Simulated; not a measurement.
(10−10) slab of wurtzite AlP, 17.8 Å thick as cut, bare faces

PAW, plane waves, no spin–orbit coupling unless named; atoms relaxed with PBEsol, the curve by HSE06. The curve holds the local part of the PAW potentials, so its shape inside matter depends on the files.

```cif
data_structure
_symmetry_space_group_name_H-M 'P 1'
_symmetry_Int_Tables_number 1
_cell_length_a 6.3380
_cell_length_b 3.8617
_cell_length_c 30.8363
_cell_angle_alpha 90.000
_cell_angle_beta 90.000
_cell_angle_gamma 90.000
_cell_volume 754.72
loop_
_atom_site_label
_atom_site_type_symbol
_atom_site_fract_x
_atom_site_fract_y
_atom_site_fract_z
_atom_site_occupancy
Al1 Al 0.98340 0.99972 0.24397 1
Al2 Al 0.99079 0.49978 0.35485 1
Al3 Al 0.99328 0.99978 0.46364 1
Al4 Al 0.99402 0.49976 0.57200 1
Al5 Al 0.99542 0.99967 0.67973 1
Al6 Al 0.05640 0.49982 0.77151 1
Al7 Al 0.55654 0.49969 0.22840 1
Al8 Al 0.49547 0.99985 0.32020 1
Al9 Al 0.49394 0.49969 0.42792 1
Al10 Al 0.49335 0.99976 0.53628 1
Al11 Al 0.49085 0.49977 0.64506 1
Al12 Al 0.48319 0.99981 0.75593 1
P1 P 0.36715 0.99969 0.24683 1
P2 P 0.36706 0.49985 0.35568 1
P3 P 0.36827 0.99969 0.46395 1
P4 P 0.36865 0.49976 0.57245 1
P5 P 0.37056 0.99976 0.68172 1
P6 P 0.39191 0.49981 0.79575 1
P7 P 0.89206 0.49971 0.20416 1
P8 P 0.87061 0.99978 0.31817 1
P9 P 0.86857 0.49978 0.42747 1
P10 P 0.86834 0.99976 0.53599 1
P11 P 0.86709 0.49967 0.64424 1
P12 P 0.86699 0.99982 0.75308 1
```

Planar mean of the electrostatic potential energy along the normal, from the vacuum level:

(z (Å), v (eV)): (0.00, 0.00), (0.29, 0.00), (0.71, 0.00), (1.00, 0.00), (1.28, 0.00), (1.71, 0.00), (2.00, 0.00), (2.43, 0.00), (2.71, 0.00), (3.00, 0.00), (3.43, -0.01), (3.71, -0.01), (4.00, -0.03), (4.43, -0.11), (4.71, -0.25), (5.00, -0.57), (5.42, -1.84), (5.71, -3.98), (6.14, -8.10), (6.42, -9.95), (6.71, -10.53), (7.14, -11.72), (7.42, -12.85), (7.71, -12.34), (8.14, -7.95), (8.42, -4.71), (8.71, -3.54), (9.14, -5.68), (9.42, -8.73), (9.85, -11.15), (10.14, -11.58), (10.42, -11.82), (10.85, -11.41), (11.14, -10.43), (11.42, -8.19), (11.85, -4.11), (12.13, -3.54), (12.42, -5.01), (12.85, -9.30), (13.13, -10.95), (13.56, -11.82), (13.85, -11.92), (14.13, -11.52), (14.56, -9.90), (14.85, -7.31), (15.13, -4.52), (15.56, -3.76), (15.85, -5.80), (16.13, -8.77), (16.56, -11.22), (16.85, -11.75), (17.13, -11.96), (17.56, -11.35), (17.85, -10.28), (18.27, -6.41), (18.56, -4.00), (18.84, -3.58), (19.27, -6.69), (19.56, -9.51), (19.84, -11.05), (20.27, -11.78), (20.56, -11.74), (20.84, -11.41), (21.27, -9.87), (21.56, -7.21), (21.99, -3.70), (22.27, -3.86), (22.56, -6.19), (22.98, -11.28), (23.27, -12.88), (23.56, -12.39), (23.98, -10.70), (24.27, -10.36), (24.55, -9.16), (24.98, -5.38), (25.27, -2.71), (25.70, -0.84), (25.98, -0.38), (26.27, -0.17), (26.70, -0.05), (26.98, -0.02), (27.27, -0.01), (27.70, 0.00), (27.98, 0.00), (28.27, 0.00), (28.69, 0.00), (28.98, 0.00), (29.41, 0.00), (29.69, 0.00), (29.98, 0.00), (30.41, 0.00), (30.69, 0.00)

How far below the vacuum level do the top filled and the lowest empty level lie, by each functional?

PBEsol: 5.69 and 3.98 eV (gap 1.72 eV, a 4×6×1 mesh); HSE06: 6.21 and 3.72 eV (gap 2.49 eV, a 3×4×1 mesh). Either level can be a surface state and not a band edge of the crystal.

Wall time of the runs with 24 atoms in the input: PBEsol relaxation, 9.2 s; HSE06 single point, 20 s. They ran on one NVIDIA GB300 GPU, with 8 threads of Arm Neoverse V2. Launch command: `dft run in.yaml --threads 8 --pin off --max-ram 118750MiB --runs-dir r --events-out ev --progress --plain --backend cuda --devices 0,`. Each time covers all that its run computed. The hosts were shared, and the program was a development build.
